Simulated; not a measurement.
# Photoemission of Na on a AlN sheet in every 6 sites

Wanted: the XPS lines and the band structure of Na on a AlN sheet in every 6 sites.

Calculated with an electronic-structure code; DFT, r2SCAN, plane-wave PAW, default files, scalar-relativistic.

## (1) Starting point

The cell holds 2 atoms: 1 Al and 1 N. Cell: a = 3.126 Å, b = 3.126 Å, c = 16.000 Å, α = 90.0°, β = 90.0°, γ = 120.0°. It derives from AlN. Vacuum lies along c.

## (2) The plain sheet

The plain sheet, as typed and not relaxed, is the reference.

Input file input.yaml:

```yaml
crystal:
  lattice:
    - [3.126, 0.0, 0.0]
    - [-1.563, 2.7071954122, 0.0]
    - [0.0, 0.0, 16.0]
  atoms:
    - { symbol: Al, position: [0.3333333333, 0.6666666667, 0.5] }
    - { symbol: "N", position: [0.6666666667, 0.3333333333, 0.5] }
kpoints:
  mp_grid: { grid: [24, 24, 1] }
  band_path:
    path:
      - [0.3333333333333, 0.3333333333333, 0.0]
      - [0.0, 0.0, 0.0]
      - [0.5, 0.0, 0.0]
      - [0.3333333333333, 0.3333333333333, 0.0]
    npoints: 20
scf:
  occupations: { method: fermi_dirac, width: 0.03 }
  n_extra_bands: 8
hamiltonian:
  xc: r2scan
  pseudopotentials: { kind: paw }
output:
  forces: true
  write_potential: true
  volumetric_format: []
  efg: { contact_densities: true }
  dos:
    projected: true
    de: 0.05
    e_range: [-30, 12]
    method: { smearing: { sigma: 0.1, scheme: gaussian } }
  fatbands: true
```

Command:

```bash
$ dft run input.yaml --threads 4 --pin off --max-ram 6144MiB --backend cpu --events-out ev --progress --plain --runs-dir out
```

Numbers of over 12 decimals in the logs are rounded to 6 here.

What it wrote:

```text
scf.n_extra_bands = 8 over 4 filled bands (N_el = 8.0): the run solves 12 bands
Engine: dft, aarch64-unknown-linux-gnu
Pseudopotentials: kind: paw
Pseudopotential: Al, paw, valence charge 3, recommended cutoff 500 eV (meta_gga), Al.paw
Pseudopotential: N, paw, valence charge 5, recommended cutoff 500 eV (meta_gga), N.paw
Functional definition: r2SCAN
  parameter k0 = 0.174
  parameter k1 = 0.065
  parameter a1 = 4.9479
  exchange = r2scan_x(k0 = k0, k1 = k1, a1 = a1)
  correlation = r2scan_c
Crystal: 2 atoms, lattice volume = 135.403 Å³
Basis set: ecut = 500 eV, 3419 PW (Γ), exchange–correlation on 96×96×480 points (64 copies of the dense FFT grid, shifted against one another)
Bands: 12, of which v1, the nominal top of the filled ones, is band 4 counted from 1 (3 counted from 0)
Symmetry: 12 space group operations
Space group: P-6m2 (ITA 187), of the structure as read, at distance tolerance 5.1e-5 Å
k-points: 61 of 576 (time reversal used)
Non-local potential: Al, projectors of the file, l = 0: 2, l = 1: 2, l = 2: 1
Non-local potential: N, projectors of the file, l = 0: 2, l = 1: 2, l = 2: 1
PAW form: soft (Blöchl's): semilocal exchange-correlation on the pseudo side does not see the compensation charge
PAW frozen core: Al, regenerated for the run's functional (the file was generated under x = pbe(κ = 0.804, μ = 0.219515), c = pbe(β = 0.066725))
PAW frozen core: N, regenerated for the run's functional (the file was generated under x = pbe(κ = 0.804, μ = 0.219515), c = pbe(β = 0.066725))
PAW one-centre angular grid: Al, 302 points (default); XC on 160 Gauss nodes
PAW one-centre angular grid: N, 302 points (default); XC on 160 Gauss nodes
Initial density: superposition of atomic densities (neutral atoms: chi_scale 0, normalization atom), corrected by the library's trained network
Initial wavefunctions: pseudopotential atomic-orbital guess
Functional: x = r2scan, c = r2scan; τ floored in thin density (d = 2e-4 eV/Å³)
SCF iter   1: F=—  HF=-927.251036 eV  |F-HF|=—  |Δ(HF+E_count)|=         —  Δρ=2.90e-3  dr2=1.41e-2  dr2_τ=1.46e-1  ethr=1.77e-3  ⟨swp⟩=6.1  Hψ=5428  notcnv=0  defer=7
preconditioner: auto → none  [insulator: Δε(μ)=3.454 eV  Ē_g=13.975 eV  σ=0.030 eV  W_gap=1.00  n_scr=8 (ndim 8)  ℏωp=9.0 eV  f_vac=0.698  D(μ)=0.00/eV (n_scr^D=0)  ε∞_Penn≈1.4]
SCF iter   2: F=—  HF=-927.297608 eV  |F-HF|=—  |Δ(HF+E_count)|=   4.66e-2  Δρ=2.19e-3  dr2=3.21e-3  dr2_τ=5.39e-4  ethr=1.76e-4  ⟨swp⟩=3.0  Hψ=2107  notcnv=0  defer=136
SCF iter   3: F=—  HF=-927.298000 eV  |F-HF|=—  |Δ(HF+E_count)|=   3.92e-4  Δρ=7.91e-4  dr2=7.99e-4  dr2_τ=1.03e-4  ethr=4.02e-5  ⟨swp⟩=3.6  Hψ=1345  notcnv=0  defer=136
SCF iter   4: F=—  HF=-927.298403 eV  |F-HF|=—  |Δ(HF+E_count)|=   4.03e-4  Δρ=1.48e-4  dr2=3.19e-5  dr2_τ=1.26e-6  ethr=9.99e-6  ⟨swp⟩=3.1  Hψ=1381  notcnv=0  defer=136
SCF iter   5: F=—  HF=-927.298386 eV  |F-HF|=—  |Δ(HF+E_count)|=   1.64e-5  Δρ=2.52e-5  dr2=6.10e-7  dr2_τ=2.37e-8  ethr=3.99e-7  ⟨swp⟩=2.8  Hψ=1172  notcnv=0  defer=136
SCF iter   6: F=-927.298388 eV  HF=-927.298388 eV  |F-HF|=1.19e-8  |Δ(HF+E_count)|=   2.01e-6  Δρ=5.03e-6  dr2=2.92e-8  dr2_τ=2.39e-9  ethr=1.25e-9  ⟨swp⟩=16.1  Hψ=6060  notcnv=0
SCF 1 converged in 6 iterations: F = -927.298388 eV  dr2 = 2.92e-8
  greatest PAW one-centre occupation: 0.795 electrons in one spin orbital (limit 2), on the N atom at site 1 (counted from 0), in its partial waves of l = 0
NSCF: frozen V_eff on 61 k-points
WARN: The output density's exchange-correlation potential varies sharply where the density is thin. Do not read a vacuum level from v_tot or v_xc, or from such a field of the output density. On a cell that repeats whose density bears no net charge and no dipole along the vacuum's axis use v_es (v_loc + v_h of the components); under efield.dipole_correction with no amplitude use v_es + v_field, which holds any externa [...]
SCF converged after 6 iterations
Free energy (F): -927.298388 eV
Harris-Foulkes:  -927.298388 eV  (|F-HF|=1.19e-8)
Internal energy: -927.298388 eV  (E = F + TS)
E sigma→0 (E₀):  -927.298388 eV
Fermi energy:    -1.912456 eV
--- Per-component energies (eV) ---
  E_band       = -68.563416
  E_kinetic    = 156.630411
  E_local      = -1683.852095  (includes V_loc(G=0)·N_el)
  E_nonlocal   = 54.753361
  E_hartree    = 768.765645
  E_xc         = -96.856305
  E_vxc        = -116.821614  (∫ρ·V_xc dr)
  E_paw        = -602.447946  (= ΣΔE_a)
  E_vpaw       = -23.470809  (= ΣTr[D̂ρ^β])
  E_aug_tail   = 0.000017  (compensation charges beyond the density's cutoff)
  E_vtau       = 6.669387  (kinetic-family band-sum trace: ∫τ·v_τ [+ j·A + Jᵃ·Aᵃ] dr)
  E_ewald      = 475.798196
  E_core_change = -0.089673  (= ΣΔE_core)
  E_smearing   = -0.000000  (= −TS)
  E_closure    = -0.000000  (closes the sum)
  Σ components = -927.298388   (vs F -927.298388, Δ=0.00e0)
--- Forces (eV/Å), atoms counted from 1 ---
  atom   1  Al     0.00000000    -0.00000000     0.00000000
  atom   2  N      0.00000000     0.00000000     0.00000000
  max |Σ_I F_I| component: 5.55e-17 eV/Å
--- PAW observables at the nuclei: V_zz in 10²¹ V/m², potentials from the cell's mean, atoms counted from 1 ---
  atom   1  Al V_zz =    +8.996286   η = 0.0000   by run symmetry: allowed
            electrostatic potential = -1219.005617 V   contact ρ = 10064.980770 e/Å³
  atom   2  N  V_zz =    +0.663751   η = 0.0000   by run symmetry: allowed
            electrostatic potential = -504.866573 V   contact ρ = 1409.416346 e/Å³
--- Band table (eV; the first three rows and the last of 61) ---
  k-point 0: bands = [-18.0984, -5.9313, -4.3616, -4.3616, -0.2359, 1.8183, 2.0711, 3.5343, ... 4 higher]
  k-point 1: bands = [-18.0796, -5.9067, -4.4615, -4.3761, -0.1674, 1.8467, 2.1101, 3.5822, ... 4 higher]
  k-point 2: bands = [-18.0241, -5.8336, -4.7385, -4.4182, 0.0211, 1.9307, 2.2259, 3.7221, ... 4 higher]
  k-point 60: bands = [-16.5533, -7.4523, -7.2923, -3.6423, 3.0537, 5.2237, 5.2735, 6.2752, ... 4 higher]
```

The job ended after 7.3 s (4 threads of Arm Neoverse V2, shared host; peak memory 0.74 GiB).

This step gave:

```yaml
free_energy: -927.2984 eV
fermi_energy: -1.912 eV
symmetry_operations: 12
gap_on_the_k_mesh: 3.406 eV
zero_of_energy: valence-band maximum
share_of_occupied_states_in_no_projected_shell: 0.0097 of the occupied states in the window
gap_on_the_path: 3.406 eV
least_direct_gap_on_the_path: 4.126 eV
valence_top_on_path: 0 eV
ionisation_potential_upper_face: 5.544 eV
upper_vacuum_level_less_the_lowest_empty_level_kohn_sham_affinity: 2.138 eV
ionisation_potential_lower_face: 5.544 eV
```

Electronic bands along the path, in eV, zero at the valence-band maximum; v1 is the highest filled band, c1 the lowest empty one:

```csv
point,v3,v2,v1,c1,c2,c3
K,-3.81,-3.65,0.00,6.70,8.87,8.92
halfway,-3.27,-1.54,-1.23,5.54,6.43,7.48
Γ,-2.29,-0.72,-0.72,3.41,5.46,5.71
halfway,-3.01,-1.47,-1.12,5.05,6.28,7.03
M,-4.86,-1.47,-0.30,5.92,6.87,8.99
halfway,-4.56,-2.36,-0.17,6.23,7.87,9.26
K,-3.81,-3.65,0.00,6.70,8.87,8.92
```

Of the projections kept (Al1, N2, not projected), the largest for each band there; the rest of the weight can lie on other orbitals:

```csv
point,v3,v2,v1,c1,c2,c3
K,N2 0.73,N2 0.67,N2 0.97,Al1 0.99,Al1 0.55,not projected 1.00
Γ,N2 0.59,N2 0.95,N2 0.95,Al1 0.49,not projected 0.52,not projected 0.95
M,N2 0.69,N2 0.84,N2 0.92,Al1 0.86,Al1 0.67,not projected 0.43
K,N2 0.73,N2 0.67,N2 0.97,Al1 0.99,Al1 0.55,not projected 1.00
```

The electronic bands as a text plot (rows in eV, shown from -4.9 to 5.7 only):

```
    5.5 |           +      +++++++++++     ++
    5.1 |            +++                  +
    4.6 |               +               ++
    4.2 |                ++           ++
    3.7 |                  ++++    +++
    3.3 |                      ++++
    2.9 |
    2.4 |
    2.0 |
    1.5 |
    1.1 |
    0.6 |
    0.2 |*                                                      *
   -0.2 | ******                                   *************
   -0.7 |       ***        ************        ****
   -1.1 |          **  ****  **    **  *********
   -1.6 |          ****** ***        *  ***     ********
   -2.0 |        **      *****     *****                **
   -2.4 |     ***       *     *****     *                 **
   -2.9 |   **       ***                 **                 **
   -3.3 | **       **                      *                  **
   -3.8 |**      **                         ***                 *
   -4.2 |  ******                              **            ***
   -4.6 |                                        ************
         K                      Γ                    M          K
```

The DOS has structure finer than the step of the table below, so its rows give means over 1 eV, whole bins alone (the curve runs from -16.1 to 10.7 eV). Peaks (eV: height): total -13.1: 2.65, 6.5: 5.07, 9.0: 3.13, 10.1: 4.53; N 2p -4.1: 1.09, -1.4: 2.04, -0.2: 1.70, 6.5: 0.569; Al 3p -13.0: 0.662, -1.4: 0.437, 6.5: 3.10, 10.1: 0.552; Al 3s -4.1: 0.260, 6.9: 0.302, 9.0: 0.269, 10.1: 0.279; N 2s -13.1: 1.89.

The DOS by E, zero at the valence-band maximum; means over each step; values in states/eV/cell:

```csv
E (eV),total,N 2p,Al 3p,Al 3s,N 2s
-15,0.0150,2.0e-5,5.2e-4,0.00485,0.00957
-14,0.795,0.00456,0.140,0.135,0.510
-13,1.19,0.00338,0.295,0.0469,0.839
-12,0,0,0,0,0
-11,0,0,0,0,0
-10,0,0,0,0,0
-9,0,0,0,0,0
-8,0,0,0,0,0
-7,0,0,0,0,0
-6,0,0,0,0,0
-5,0.366,0.253,0.0373,0.0714,0.00251
-4,0.985,0.691,0.102,0.162,0.0250
-3,0.620,0.461,0.0684,0.0648,0.0208
-2,1.45,1.10,0.279,0.0489,0.0125
-1,1.80,1.50,0.260,0.0112,0.00289
0,0.772,0.704,0.0441,0,0
1,0,0,0,0,0
2,0,0,0,0,0
3,0.0196,1.8e-4,8.0e-4,0.00866,0.00443
4,0.251,0.0110,0.0453,0.0678,0.0510
5,0.360,0.0271,0.0950,0.0559,0.0583
6,2.33,0.230,1.24,0.0928,0.0733
7,1.47,0.0871,0.448,0.191,0.0938
8,1.70,0.0918,0.141,0.155,0.0424
9,2.24,0.112,0.283,0.209,0.0476
10,3.15,0.147,0.385,0.170,0.0363
```

From the valence-band maximum. Table of planar mean, electrostatic potential by z:

z (Å), planar mean, electrostatic potential (eV) and a bar from the least value:
```
        0        5.5 ##############################
        1        5.5 ##############################
        2        5.5 ##############################
        3        5.5 ##############################
        4        5.5 ##############################
        5        5.5 ##############################
        6        5.4 ##############################
        7        2.7 #########################
        8      -10.8 
        9        2.7 #########################
       10        5.4 ##############################
       11        5.5 ##############################
       12        5.5 ##############################
       13        5.5 ##############################
       14        5.5 ##############################
       15        5.5 ##############################
```

The spectra weight each projected shell by its atomic cross section (Dirac–Hartree–Slater) and angular factor, for linear light with the analyser at 10° from the polarisation. Broadening, on top of any smearing of the DOS itself: a Gaussian of 0.3 eV and a Lorentzian of 0.05 eV plus 0.03 times the binding energy (full widths), Fermi edge at 77 K. Each atom is damped by exp[−depth/(λ cos θ)], θ = 0° from the normal, λ from the universal curve. Curves are cut 10 eV under the photon energy, above any shell that the free atom's threshold puts out of reach, or at the lower edge of the window: 16.2 eV at 60 eV, 16.2 eV at 1486.7 eV and 16.2 eV at 9251.7 eV. Dipole terms alone, which is rough above 3 keV; no background, satellites or final-state effects.

How the area divides among the shells (%):

```csv
shell,60 eV,1486.7 eV,9251.7 eV
Al 3s,1.8,17.2,29.2
Al 3p,2.6,2.9,0.6
N 2s,18.9,74.2,69.5
N 2p,76.7,5.7,0.7
```

Cross sections used, in Mb an electron:

```csv
shell,60 eV,1486.7 eV,9251.7 eV
Al 3s,0.11,3.5e-4,2.9e-6
Al 3p,0.084,4.0e-5,5.9e-8
N 2s,0.42,5.8e-4,2.6e-6
N 2p,0.61,2.8e-5,2.1e-8
```

(Part 1 of 5 ends here.)

[Logs are printed without paths, hosts, clocks, repeated set-up lines and the standing remarks that a program may print on its own settings, such as how far it seeks lower states.]

[Hosts, paths, dates, database ids (printed as entryN), source tags and the programs' standing remarks are cut or masked in the printed files.]

[Maps of the electrostatic potential energy from the program leave out the sawtooth potential of an applied field or a dipole correction, so their vacuum need not be flat; work functions include it.]
